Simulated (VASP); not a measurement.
# B (P6/mmm) in VASP: a series of runs

Runs on B. Level: PBEsol. Tasks: single point.

Program: VASP 6.6.1. These are calculated values, not measurements. Logs are shortened: lines on timing, memory, paths and dates and some standing lists are left out, and cuts for length are marked.

### Step 1. Starting point

It takes space group P6/mmm (No. 191, hexagonal). The conventional cell has a = 2.733 Å, b = 2.733 Å, c = 2.689 Å, α = 90.00°, β = 90.00°, γ = 120.00°. B (site symmetry 6/mmm) is surrounded by 12 B at 2.07 Å. B (site symmetry -6m2) is surrounded by 3 B at 1.58 Å.

This isn't the form of B at room conditions, which is rhombohedral.

### Step 2. Single point, PBEsol

INCAR

```
SYSTEM = B
PREC = Accurate
ENCUT = 520
EDIFF = 1E-6
ISMEAR = -1
SIGMA = 0.1
LREAL = .FALSE.
LASPH = .TRUE.
NELM = 100
ALGO = Fast
ISIF = 2
LWAVE = .FALSE.
LCHARG = .FALSE.
GGA = PS
NBANDS = 12
```

KPOINTS

```
regular mesh
0
G
  14 14 13
  0 0 0
```

POSCAR

```
B
1.0
    2.7333013947      0.0000000000      0.0000000000
   -1.3666506974      2.3671084441      0.0000000000
    0.0000000000      0.0000000000      2.6890599125
B
3
Direct
    0.0000000000      0.0000000000      0.0000000000
    0.3333333333      0.6666666667      0.5000000000
    0.6666666667      0.3333333333      0.5000000000
```

Potentials or basis: VASP PAW PBE potentials, release 64 (B).

Command:

```sh
> cat potpaw_PBE.64/B/POTCAR > POTCAR
> mpirun -np 1 vasp_std > vasp.out
```

OUTCAR:

```text
SYSTEM = B
   PREC = Accurate
   ENCUT = 520
   EDIFF = 1E-6
   ISMEAR = -1
   LREAL = .FALSE.
   LASPH = .TRUE.
   NELM = 100
   ISIF = 2
   GGA = PS

 ion  position               nearest neighbor table
   1  0.000  0.000  0.000-   2 2.07   3 2.07   2 2.07   3 2.07   3 2.07   3 2.07   2 2.07   2 2.07
                             3 2.07   3 2.07   2 2.07   2 2.07
   2  0.333  0.667  0.500-   3 1.58   3 1.58   3 1.58   1 2.07   1 2.07   1 2.07   1 2.07   1 2.07
                             1 2.07
   3  0.667  0.333  0.500-   2 1.58   2 1.58   2 1.58   1 2.07   1 2.07   1 2.07   1 2.07   1 2.07
                             1 2.07

  LATTYP: Found a hexagonal cell.
 ALAT       =     2.7333013947
 C/A-ratio  =     0.9838139027

  Lattice vectors:

 A1 = (   2.7333013947,   0.0000000000,   0.0000000000)
 A2 = (  -1.3666506974,   2.3671084441,   0.0000000000)
 A3 = (   0.0000000000,   0.0000000000,   2.6890599125)

Analysis of symmetry for initial positions (statically):
=====================================================================
 Subroutine PRICEL returns:
 Original cell was already a primitive cell.

 Routine SETGRP: Setting up the symmetry group for a
 hexagonal supercell.

 Subroutine GETGRP returns: Found 24 space group operations
 (whereof 24 operations were pure point group operations)
 out of a pool of 24 trial point group operations.

The static configuration has the point symmetry D_6h.

Analysis of symmetry for dynamics (positions and initial velocities):
=====================================================================
 Subroutine PRICEL returns:
 Original cell was already a primitive cell.

 Routine SETGRP: Setting up the symmetry group for a
 hexagonal supercell.

 Subroutine GETGRP returns: Found 24 space group operations
 (whereof 24 operations were pure point group operations)
 out of a pool of 24 trial point group operations.

The dynamic configuration has the point symmetry D_6h.

 Subroutine INISYM returns: Found 24 space group operations
 (whereof 24 operations are pure point group operations),
 and found     1 'primitive' translations

----------------------------------------------------------------------------------------

                                     Primitive cell

  volume of cell :      17.3983

  direct lattice vectors                    reciprocal lattice vectors
     2.733301395  0.000000000  0.000000000     0.365857934  0.211228176  0.000000000
    -1.366650697  2.367108444  0.000000000     0.000000000  0.422456353  0.000000000
     0.000000000  0.000000000  2.689059912     0.000000000  0.000000000  0.371877174

  length of vectors
     2.733301395  2.733301395  2.689059912     0.422456353  0.422456353  0.371877174

  position of ions in fractional coordinates (direct lattice)
     0.000000000  0.000000000  0.000000000
     0.333333333  0.666666667  0.500000000
     0.666666667  0.333333333  0.500000000

  ion indices of the primitive-cell ions
   primitive index   ion index
                 1           1
                 2           2
                 3           3

----------------------------------------------------------------------------------------

 KPOINTS: regular mesh

Automatic generation of k-mesh.
 Grid dimensions read from file:
 generate k-points for:   14   14   13

 Generating k-lattice:

  Cartesian coordinates                     Fractional coordinates (reciprocal lattice)
     0.026132710  0.015087727  0.000000000     0.071428571  0.000000000  0.000000000
     0.000000000  0.030175454  0.000000000     0.000000000  0.071428571  0.000000000
     0.000000000  0.000000000  0.028605936     0.000000000  0.000000000  0.076923077

  Length of vectors
     0.030175454  0.030175454  0.028605936

  Shift w.r.t. Gamma in fractional coordinates (k-lattice)
     0.000000000  0.000000000  0.000000000

 Subroutine IBZKPT returns following result:
 ===========================================

 Found    168 irreducible k-points:

 Following reciprocal coordinates:
            Coordinates               Weight
  0.000000  0.000000  0.000000      1.000000
  0.071429  0.000000  0.000000      6.000000
  0.142857  0.000000  0.000000      6.000000
  0.214286  0.000000  0.000000      6.000000
  0.285714  0.000000  0.000000      6.000000
  0.357143  0.000000  0.000000      6.000000
[... 16 lines left out ...]
  0.285714  0.285714  0.000000      6.000000
  0.357143  0.285714  0.000000      6.000000
 [... further k-points ...]
   k-points           NKPTS =    168   k-points in BZ     NKDIM =    168   number of bands    NBANDS=     12
   number of dos      NEDOS =    301   number of ions     NIONS =      3
   total plane-waves  NPLWV =   8000
   dimension x,y,z NGX =    20 NGY =   20 NGZ =   20
   dimension x,y,z NGXF=    40 NGYF=   40 NGZF=   40
   ions per type =               3
   NGX,Y,Z   is equivalent  to a cutoff of  12.16, 12.16, 12.36 a.u.
   NGXF,Y,Z  is equivalent  to a cutoff of  24.33, 24.33, 24.73 a.u.
 SYSTEM =  B
   PREC   = accura    normal or accurate (medium, high low for compatibility)
   ISTART =      0    job   : 0-new  1-cont  2-samecut
   ICHARG =      2    charge: 1-file 2-atom 10-const
   ISPIN  =      1    spin polarized calculation?
   LNONCOLLINEAR =      F non collinear calculations
   LSORBIT =      F    spin-orbit coupling
   LASPH  =      T    aspherical Exc in radial PAW
   ENCUT  =  520.0 eV  38.22 Ry    6.18 a.u.   5.08  5.08  5.00*2*pi/ulx,y,z
   NELM   =    100;   NELMIN=  2; NELMDL= -5     # of ELM steps
   EDIFF  = 0.1E-05   stopping-criterion for ELM
   LREAL  =      F    real-space projection
   EDIFFG = 0.1E-04   stopping-criterion for IOM
   NSW    =      0    number of steps for IOM
   IBRION =     -1    ionic relax: 0-MD 1-quasi-New 2-CG
   NFREE  =      0    steps in history (QN), initial steepest desc. (CG)
   ISIF   =      2    stress and relaxation
   ISYM   =      2    0-nonsym 1-usesym 2-fastsym
   POTIM  = 0.5000    time-step for ionic-motion
   TEBEG  =    0.0;   TEEND  =   0.0 temperature during run
   PSTRESS=    0.0 pullay stress
   NELECT =       9.0000    total number of electrons
   NUPDOWN=      -1.0000    fix difference up-down
   EMIN   =  10.00;   EMAX   =-10.00  energy-range for DOS
   EFERMI =   0.00;   METHOD = LEGACY
   ISMEAR =    -1;   SIGMA  =   0.10  broadening in eV -4-tet -1-fermi 0-gaus
   EFERMI_NEDOS =   21; number of points for ismear=-14 and -15
   IALGO  =     68    algorithm
   IMIX   =      4    mixing-type and parameters
     AMIX     =   0.40;   BMIX     =  1.00
     AMIX_MAG =   1.60;   BMIX_MAG =  1.00
  volume/ion in A,a.u.               =       5.80        39.14
  Fermi-wavevector in a.u.,A,eV,Ry     =   1.314176  2.483433 23.498067  1.727059
  Thomas-Fermi vector in A             =   2.444447
   LORBIT       =      0    0 simple, 1 ext, 2 COOP (PROOUT), +10 PAW based schemes
   GGA     = PS    functional components
   LHFCALC =     F    Hartree Fock is set to
   AEXX    =    0.0000 exact exchange contribution
   IVDW    =     0    specifies the selected vdW correction
   LEPSILON=     F    determine dielectric tensor
   LRPA    =     F    only Hartree local field effects (RPA)
 non-spin polarized calculation
 RMM-DIIS sequential band-by-band and
  energy-cutoff  :      520.00
  volume of cell :       17.40
 maximum number of plane-waves:       480
   NGX = 11   NGY = 11   NGZ =  9

 number of electron       9.0000000 magnetization

 Free energy of the ion-electron system (eV)
  ---------------------------------------------------
  ext. energy  EPLUGINS =         0.00000000
  ---------------------------------------------------
  free energy    TOTEN  =       -17.91171521 eV

  energy without entropy =      -17.89867813  energy(sigma->0) =      -17.90519667

 E-fermi :   9.7325     XC(G=0): -12.9693

 val. band max:        9.7020570203   @ k =   0.3571   0.2857   0.1538
 cond. band min:       9.7750814724   @ k =   0.2143   0.2143   0.3077
 fundamental gap:      0.0730244521
 Fermi energy:         9.7325031566

 k-point     1 :       0.0000    0.0000    0.0000
  band No.  band energies     occupation
      1      -8.7312      2.00000
      2       4.8846      2.00000
      3       8.4896      1.99999
      4       8.4896      1.99999
      5      10.5088      0.00085
      6      10.5088      0.00085
      7      12.9295      0.00000
      8      20.1364      0.00000
      9      20.7542      0.00000
     10      22.0930      0.00000
     11      23.4969      0.00000
     12      25.1600      0.00000

 k-point     2 :       0.0714    0.0000    0.0000
  band No.  band energies     occupation
      1      -8.6256      2.00000
      2       5.0132      2.00000
      3       7.4381      2.00000
      4       7.6900      2.00000
      5      11.0615      0.00000
      6      11.4667      0.00000
      7      13.0070      0.00000
      8      20.5643      0.00000
      9      20.8620      0.00000
     10      21.7619      0.00000
     11      23.1047      0.00000
     12      25.0502      0.00000

 k-point     3 :       0.1429    0.0000    0.0000
  band No.  band energies     occupation
      1      -8.3087      2.00000
      2       5.3984      2.00000
      3       5.5582      2.00000
      4       6.5056      2.00000
      5      11.6211      0.00000
      6      13.0924      0.00000
      7      13.2078      0.00000
      8      20.7530      0.00000
      9      20.8455      0.00000
     10      21.6649      0.00000
     11      22.1693      0.00000
     12      24.7740      0.00000

 k-point     4 :       0.2143    0.0000    0.0000
  band No.  band energies     occupation
      1      -7.7815      2.00000
      2       3.5338      2.00000
      3       5.4558      2.00000
      4       6.0386      2.00000
      5      11.8903      0.00000
      6      13.4891      0.00000
      7      14.7573      0.00000
      8      19.0487      0.00000
      9      20.2353      0.00000
     10      21.2674      0.00000
     11      23.0185      0.00000
     12      24.6754      0.00000

 k-point     5 :       0.2857    0.0000    0.0000
  band No.  band energies     occupation
      1      -7.0452      2.00000
      2       1.5455      2.00000
      3       4.6149      2.00000
      4       6.9308      2.00000
      5      11.9920      0.00000
      6      13.8694      0.00000
      7      16.1888      0.00000
      8      16.9911      0.00000
      9      19.1951      0.00000
     10      20.5698      0.00000
     11      24.5734      0.00000
     12      25.0260      0.00000
[... 228 lines left out ...]
      1      -4.8601      2.00000
      2      -0.6018      2.00000
      3       0.6974      2.00000
      4       9.5690      1.67367
      5      14.4626      0.00000
      6      14.6072      0.00000
      7      15.2782      0.00000
      8      16.2567      0.00000
      9      17.0347      0.00000
     10      18.8096      0.00000
     11      22.0972      0.00000
     12      29.9873      0.00000

 k-point    22 :       0.3571    0.2143    0.0000
  band No.  band energies     occupation
      1      -3.6450      2.00000
      2      -2.1635      2.00000
      3       0.4776      2.00000
      4      11.0266      0.00000
      5      12.7883      0.00000
      6      14.5533      0.00000
      7      15.7434      0.00000
      8      15.9954      0.00000
      9      16.8815      0.00000
     10      18.6930      0.00000
     11      23.6139      0.00000
     12      27.5880      0.00000

 k-point    23 :       0.2857    0.2857    0.0000
  band No.  band energies     occupation
      1      -3.7398      2.00000
      2      -1.0467      2.00000
      3      -0.7638      2.00000
      4      10.9135      0.00001
      5      14.0517      0.00000
      6      14.5824      0.00000
      7      14.8431      0.00000
      8      15.8184      0.00000
      9      16.7915      0.00000
     10      20.0074      0.00000
     11      21.9459      0.00000
     12      27.2541      0.00000

 k-point    24 :       0.3571    0.2857    0.0000
  band No.  band energies     occupation
      1      -2.6282      2.00000
      2      -2.2044      2.00000
      3      -0.9870      2.00000
      4      12.2155      0.00000
      5      12.7781      0.00000
      6      14.2487      0.00000
      7      14.9670      0.00000
      8      16.1006      0.00000
      9      16.5395      0.00000
     10      20.4984      0.00000
     11      22.5836      0.00000
     12      25.5865      0.00000

 [... further k-points ...]

------------------------ aborting loop because EDIFF is reached ----------------------------------------

  FORCE on cell =-STRESS in cart. coord.  units (eV):
  Direction    XX          YY          ZZ          XY          YZ          ZX
  --------------------------------------------------------------------------------------
  -------------------------------------------------------------------------------------
  Total        4.9365189      4.9365189      2.7133987     -0.0000000     -0.0000000      0.0000000
  in kB      454.5956063    454.5956064    249.8722565     -0.0000000     -0.0000000      0.0000000
  external PRESSURE =     386.3544897 kB  Pullay stress =       0.0000000 kB

 VOLUME and BASIS-vectors are now :
 -----------------------------------------------------------------------------
  energy-cutoff  :      520.00
  volume of cell :       17.40
      direct lattice vectors                 reciprocal lattice vectors
     2.733301395  0.000000000  0.000000000     0.365857934  0.211228176  0.000000000
    -1.366650697  2.367108444  0.000000000     0.000000000  0.422456353  0.000000000
     0.000000000  0.000000000  2.689059912     0.000000000  0.000000000  0.371877174

 POSITION                                       TOTAL-FORCE (eV/Angst)
 -----------------------------------------------------------------------------------
      0.00000      0.00000      0.00000         0.000000      0.000000     -0.000000
     -0.00000      1.57807      1.34453         0.000000      0.000000      0.000000
      1.36665      0.78904      1.34453        -0.000000      0.000000     -0.000000
 -----------------------------------------------------------------------------------
    total drift:                               -0.000000      0.000000     -0.000000

  FREE ENERGIE OF THE ION-ELECTRON SYSTEM (eV)
  ---------------------------------------------------
  free  energy   TOTEN  =       -17.9117152051 eV

  energy  without entropy=      -17.8986781273  energy(sigma->0) =      -17.90519667
```

It took 16 s on 1 thread of Intel Xeon Platinum 8375C at 2.90GHz (Ice Lake), shared host; peak memory 0.13 GiB.

What came out:

```yaml
Free_energy: -17.9117 eV
Pressure: 38.6 GPa
Band_gap_on_the_k_mesh: none (metal or under the smearing width)
```

Caveat: the pressure on the cell as given is tens of GPa; the PAW data sets were made with another functional, which shifts forces and pressure a little.

### Step 3. Single point, PBEsol

This run uses another cell than the first one, of 6.85 Å³/atom, 1.182 times its volume.

INCAR

```
SYSTEM = B
PREC = Accurate
ENCUT = 520
EDIFF = 1E-6
ISMEAR = -1
SIGMA = 0.1
LREAL = .False.
LASPH = .True.
NELM = 100
ALGO = Normal
ISIF = 2
LWAVE = .False.
LCHARG = .True.
GGA = PS
LELF = .True.
LVHAR = .True.
NBANDS = 12
```

KPOINTS

```
regular mesh
0
Gamma
  14 14 13
  0 0 0
```

POSCAR

```
B
1.0
    2.8898219048      0.0000000000      0.0000000000
   -1.4449109524      2.5026591819      0.0000000000
    0.0000000000      0.0000000000      2.8430469663
B
3
Direct
    0.0000000000      0.0000000000      0.0000000000
    0.3333333333      0.6666666667      0.5000000000
    0.6666666667      0.3333333333      0.5000000000
```

Potentials or basis: VASP PAW PBE potentials, release 64 (B).

Command:

```sh
> cat potpaw_PBE.64/B/POTCAR > POTCAR
> mpirun -np 1 vasp_std > vasp.out
```

It took 20 s on 1 thread of Intel Xeon Platinum 8375C at 2.90GHz (Ice Lake), shared host; peak memory 0.15 GiB.

It converged, with:

```yaml
Free_energy: -18.1567 eV
Pressure: -8.4 GPa
Band_gap_on_the_k_mesh: none (metal or under the smearing width)
```

Stress tensor (GPa, compression positive):
```
-9.71  0.00  0.00
 0.00 -9.71  0.00
 0.00  0.00 -5.67
```

Levels at points of the mesh, in eV from the Fermi level:
```csv
k point,band 1,band 2,band 3,band 4,band 5,band 6,band 7,band 8
"(0.00, 0.00, 0.00)",-16.69,-4.11,-1.05,-1.05,0.85,0.85,2.14,9.21
"(0.50, 0.00, 0.00)",-12.14,-11.83,-5.37,1.13,1.34,1.57,4.89,5.94
```

Caveat: the PAW data sets were made with another functional, which shifts forces and pressure a little.
